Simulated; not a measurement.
The elements of this relaxed trial crystal are hidden behind letters.

```
lattice vectors (Å)
   6.4481    0.0000    0.0000
  -3.2241    5.5842    0.0000
   0.0000    0.0000    4.9905
fractional positions
X 0.0034 0.5017 0.5000
X 0.4983 0.5017 0.5000
X 0.4983 0.9966 0.5000
X 0.1593 0.3186 0.0000
X 0.1593 0.8407 0.0000
X 0.6814 0.8407 0.0000
X 0.6667 0.3333 0.0000
Z 0.0000 0.0000 0.5000
```

Level of theory: DFT PBE, scalar-relativistic, plane waves, PAW. The final run on the 8-atom cell used 420 eV, a Γ-centred 6×6×6 mesh, 0.10 eV smearing and no spin polarisation.

| Property | Result |
| --- | --- |
| Space group | P-6m2 (No. 187) |
| Conventional cell | a = 6.448 Å, c = 4.990 Å |
| Volume per atom | 22.46 Å³ |
| Density | 4.61 g/cm³ |
| Energy over the elements | +0.13 eV/atom |
| Gap on the 6×6×6 mesh of the 8-atom cell | 0 eV (a metal) |

Energies are uncorrected and count from the elements' standard states at the same level.

**Question.** X is a d-block element of period 4 and Z is a d-block element of period 6. Which elements are they?

**Answer.** X = Sc, Z = W, so the formula is Sc7W. Density times volume gives a mean mass of 4.61 × 22.46/1.6605 = 62.4 u per atom, and this set has 62.3 u. Among the elements that the hints allow, noble gases aside, only these give it. Around Sc on a site of symmetry mm2 lie 10 Sc at 3.12–3.26 Å and 2 W at 3.22 Å; Sc on a second site of symmetry mm2 has 2 W at 3.06 Å and 10 Sc at 3.08–3.37 Å; W is surrounded by 12 Sc at 3.06–3.22 Å; 1 more site not described.

These runs have no spin–orbit coupling, which can matter for W. A later test with randomly moved atoms came back to the same energy, though modes that don't fit the test's cell weren't probed. Another cell of the same search, in P-3m1, lies 19 meV/atom lower, so this cell isn't the stable form at this level.

Wall time of the runs, where recorded: PBE single point (8 atoms), 21 s; PBE cell relaxation (3 runs, 8 to 16 atoms), 16 s to 13 min each. They ran on one thread of Intel Xeon 6975P-C (Granite Rapids). Launch command: `dft run input.yaml --threads 1 --pin off --max-ram 2560MiB --backend cpu --events-out ev --progress --plain --runs-dir out`. Each time covers all that its run computed. The hosts were shared, so the times are rough. The program was a development build.
